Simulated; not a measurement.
input.yaml

```yaml
crystal:
  lattice:
    - [12.0, 0.0, 0.0]
    - [0.0, 12.3, 0.0]
    - [0.0, 0.0, 12.6]
  atoms:
    - { symbol: Br, position: [0.5, 0.5, 0.4091911516] }
    - { symbol: Br, position: [0.5, 0.5, 0.5908088484] }
hamiltonian:
  xc: r2scan
  pseudopotentials:
    kind: paw
    paw:
      Br: "pseudopotentials/Br.paw"
basis:
  ecutwfc: 500
  fft_grid_basis: typed
kpoints:
  mp_grid: { grid: [1, 1, 1], shift: [0, 0, 0] }
magnetization:
  spin_polarized: false
scf:
  occupations: { method: fermi_dirac, width: 0.01 }
```

Output

```
Engine: dft, x86_64-unknown-linux-gnu
Pseudopotentials: kind: paw
Pseudopotential: Br, paw, valence charge 7, recommended cutoff 500 eV (meta_gga) 
Functional definition: r2SCAN
  parameter k0 = 0.174
  parameter k1 = 0.065
  parameter a1 = 4.9479
  exchange = r2scan_x(k0 = k0, k1 = k1, a1 = a1)
  correlation = r2scan_c
Crystal: 2 atoms, lattice volume = 1859.760 Å³
Basis set: ecut = 500 eV, 47207 PW (Γ), exchange–correlation on 360×360×384 points (64 copies of the dense FFT grid, shifted against one another)
Bands: 11, of which v1, the nominal top of the filled ones, is band 7 counted from 1 (6 counted from 0)
Symmetry: 8 space group operations
Space group: Pmmm (ITA 47), of the structure as read, at distance tolerance 1.2e-4 Å
k-points: 1
Non-local potential: Br, projectors of the file, l = 0: 2, l = 1: 2, l = 2: 2
PAW form: soft (Blöchl's): semilocal exchange-correlation on the pseudo side does not see the compensation charge
PAW frozen core: Br, regenerated for the run's functional (the file was generated under x = pbe(κ = 0.804, μ = 0.2195149727645171), c = pbe(β = 0.06672455060314922))
PAW one-centre angular grid: Br, 302 points (default); XC on 160 Gauss nodes
Initial density: superposition of atomic densities (neutral atoms: chi_scale 0, normalization atom), corrected by the library's trained network
Initial wavefunctions: pseudopotential atomic-orbital guess
Functional: x = r2scan, c = r2scan; τ floored in thin density (d = 2e-4 eV/Å³)
SCF iter   1: F=—  HF=-5585.347759 eV  |F-HF|=—  |Δ(HF+E_count)|=         —  Δρ=4.42e-4  dr2=3.02e-3  dr2_τ=2.10e-2  ethr=1.77e-3  ⟨swp⟩=9.0  Hψ=84  notcnv=0
SCF iter   2: F=—  HF=-5585.354997 eV  |F-HF|=—  |Δ(HF+E_count)|=   7.24e-3  Δρ=2.20e-4  dr2=6.28e-4  dr2_τ=2.13e-5  ethr=2.16e-5  ⟨swp⟩=7.0  Hψ=41  notcnv=0
SCF iter   3: F=—  HF=-5585.356483 eV  |F-HF|=—  |Δ(HF+E_count)|=   1.49e-3  Δρ=3.27e-5  dr2=2.52e-5  dr2_τ=1.44e-6  ethr=4.48e-6  ⟨swp⟩=6.0  Hψ=32  notcnv=0
SCF iter   4: F=—  HF=-5585.356589 eV  |F-HF|=—  |Δ(HF+E_count)|=   1.06e-4  Δρ=1.01e-5  dr2=1.84e-6  dr2_τ=6.45e-8  ethr=1.80e-7  ⟨swp⟩=6.0  Hψ=32  notcnv=0
SCF iter   5: F=—  HF=-5585.356592 eV  |F-HF|=—  |Δ(HF+E_count)|=   2.86e-6  Δρ=4.06e-6  dr2=3.61e-7  dr2_τ=1.68e-8  ethr=1.31e-8  ⟨swp⟩=2.0  Hψ=18  notcnv=0
SCF iter   6: F=-5585.356592 eV  HF=-5585.356592 eV  |F-HF|=1.75e-8  |Δ(HF+E_count)|=   2.26e-7  Δρ=5.64e-7  dr2=8.03e-9  dr2_τ=3.68e-10  ethr=7.14e-10  ⟨swp⟩=3.0  Hψ=27  notcnv=0
SCF 1 converged in 6 iterations: F = -5585.356592 eV  dr2 = 8.03e-9
SCF converged after 6 iterations
Free energy (F): -5585.356592 eV
Harris-Foulkes:  -5585.356592 eV  (|F-HF|=1.75e-8)
Internal energy: -5585.356592 eV  (E = F + TS)
E sigma→0 (E₀):  -5585.356592 eV
Fermi energy:    -5.509985 eV
--- Per-component energies (eV) ---
  E_band       = -169.537124
  E_kinetic    = 264.715549
  E_local      = -1535.725163  (includes V_loc(G=0)·N_el)
  E_nonlocal   = 139.559130
  E_hartree    = 598.502687
  E_xc         = -498.038193
  E_vxc        = -226.089795  (∫ρ·V_xc dr)
  E_paw        = -4540.911466  (= ΣΔE_a)
  E_vpaw       = -21.886228  (= ΣTr[D̂ρ^β])
  E_aug_tail   = -0.000000  (compensation charges beyond the density's cutoff)
  E_vtau       = 12.885975  (kinetic-family band-sum trace: ∫τ·v_τ [+ j·A + Jᵃ·Aᵃ] dr)
  E_ewald      = -13.142750
  E_core_change = -0.316387  (= ΣΔE_core)
  E_smearing   = -0.000000  (= −TS)
  E_closure    = 0.000000  (closes the sum)
  Σ components = -5585.356592   (vs F -5585.356592, Δ=0.00e0)
```

Command:

```sh
dft run input.yaml --threads 1 --pin off --max-ram 3584MiB --backend cpu --events-out ev --progress --plain --runs-dir out
```

On 1 thread of Intel(R) Xeon(R) Platinum 8259CL CPU @ 2.50GHz (Skylake/Cascade Lake) (shared host) this took about 43 s of wall time and 43 s of CPU time.
